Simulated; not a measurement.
BaPb:

```xyz
2
Lattice="0.0000 3.6185 3.6185 3.6185 0.0000 3.6185 3.6185 3.6185 0.0000" Properties=species:S:1:pos:R:3 pbc="T T T"
Ba    0.0000    0.0000    0.0000
Pb    3.6185    3.6185    3.6185
```

The cell was built by a generator and needn't be a form met in nature.

```yaml
Program: an electronic-structure code
Task: relaxation of cell and atoms
Functional: LDA
Potentials_or_basis: built-in PAW
Cutoff: "420 eV (not typed: the program's choice for these potentials)"
k_mesh: 7 × 7 × 7
Occupations: fermi-dirac, width 0.05 eV
Spin: no spin polarisation
```

At the start: volume 47.38 Å³/atom.

Problem. Where does the relaxation end?

Solution. It ends after 5 steps and the volume is 42.56 Å³/atom (-10.2 %); space group Fm-3m (No. 225, to 0.05 Å).

The path:
```csv
step,energy change (eV),largest force (eV/Å),volume (Å³)
1,0.0000,0.0000,94.76
2,-0.0634,0.0000,88.12
3,-0.0711,0.0000,84.52
4,-0.0714,0.0000,85.12
5,-0.0711,0.0000,85.12
```

Final structure:
```
CELL_PARAMETERS angstrom
0.00000 3.49147 3.49147
3.49147 0.00000 3.49147
3.49147 3.49147 0.00000
ATOMIC_POSITIONS crystal
Ba 0.00000 0.00000 0.00000
Pb 0.50000 0.50000 0.50000
```

Caveat: the plane-wave basis is chosen anew once the cell has moved, so the energies of steps on either side of that aren't comparable; the PAW data sets come from PBE, with cores solved anew for the run's functional, which leaves a small shift of forces and pressure.

The LDA cell relaxation behind this (2 atoms in its input) took 5.9 s of wall time on 2 threads of AMD EPYC 7R43 (Zen 3), with a peak memory of 0.44 GiB. Launch command: `dft run input.yaml --threads 2 --pin off --max-ram 5632MiB --backend cpu --events-out ev --progress --plain --runs-dir out`. The host was shared, so the time is rough. The program was a development build.
